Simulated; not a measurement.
All numbers below come from DFT PBE, scalar-relativistic, plane waves, PAW. All cells share a 420 eV cutoff and Γ-centred k meshes spaced at most about 0.3 Å⁻¹ (about 0.25 or finer for metals, 2π included). No spin polarisation.

Temperature and zero-point effects are left out.

Two forms of TaAl₂N₃ were relaxed alike.

A.

```
Ta Al N
1.0
     2.88447    0.00000    0.00000
    -1.44223    2.49802    0.00000
     0.00000    0.00000   15.66368
Ta Al N
2 4 6
Direct
  0.00000 0.00000 0.00000
  0.00000 0.00000 0.50000
  0.00000 0.00000 0.67188
  0.00000 0.00000 0.32812
  0.00000 0.00000 0.82812
  0.00000 0.00000 0.17188
  0.33333 0.66667 0.75000
  0.33333 0.66667 0.09727
  0.33333 0.66667 0.40273
  0.66667 0.33333 0.90273
  0.66667 0.33333 0.25000
  0.66667 0.33333 0.59727
```

B.

```
Ta Al N
1.0
     2.88594    0.00000    0.00000
    -1.44297    2.49930    0.00000
     0.00000    0.00000   15.66094
Ta Al N
2 4 6
Cartesian
  0.0000 0.0000 6.3530
  0.0000 0.0000 9.3079
  0.0000 0.0000 11.9955
  0.0000 0.0000 1.2216
  0.0000 0.0000 14.4394
  0.0000 0.0000 3.6654
  0.0000 1.6662 13.2198
  0.0000 1.6662 2.4411
  0.0000 1.6662 7.8305
  1.4430 0.8331 0.0000
  1.4430 0.8331 4.8394
  1.4430 0.8331 10.8215
```

Question: Which arrangement of the elements on these sites is preferred, and by what margin?

Answer: B is lower, by 25 meV/atom. The two share one framework of sites and differ in which element sits where. A has space group P6_3/mmc (No. 194), 9.4 Å³/atom and no gap on its mesh; B has space group P-6m2 (No. 187), 9.4 Å³/atom and no gap. Counting N atoms around Al and Ta (those within 1.25 times the shortest such distance or 1.15 times the sum of covalent radii), A and B both have Ta 6, Al 6. In A, around Ta lie 6 N at 2.26 Å, 2 Al at 2.69 Å and 6 Ta at 2.88 Å; around Al lie 6 N at 2.03–2.07 Å, 1 Al at 2.45 Å and 1 Ta at 2.69 Å; N on a site of symmetry -6m2 is surrounded by 6 Al at 2.07 Å; 1 more site not described. In B, around Ta lie 6 N at 2.23–2.25 Å, 1 Al at 2.69 Å and 7 Ta at 2.89–2.95 Å; Al on its first site has 6 N at 2.04–2.07 Å, 1 Al at 2.44 Å and 1 Ta at 2.69 Å; N on a site of symmetry 3m is surrounded by 6 Al at 2.06–2.07 Å; 4 more sites not described. Both come from invented guesses. The lowest form computed isn't among them: it has space group R3m (No. 160), 9.3 Å³/atom and lies 168 meV/atom below the best shown.

The k mesh leaves some 4 meV/atom of noise in the energy of each metallic cell. Spin–orbit coupling, which can matter for Ta, is left out. Cells relaxed within their symmetry can be saddle points.
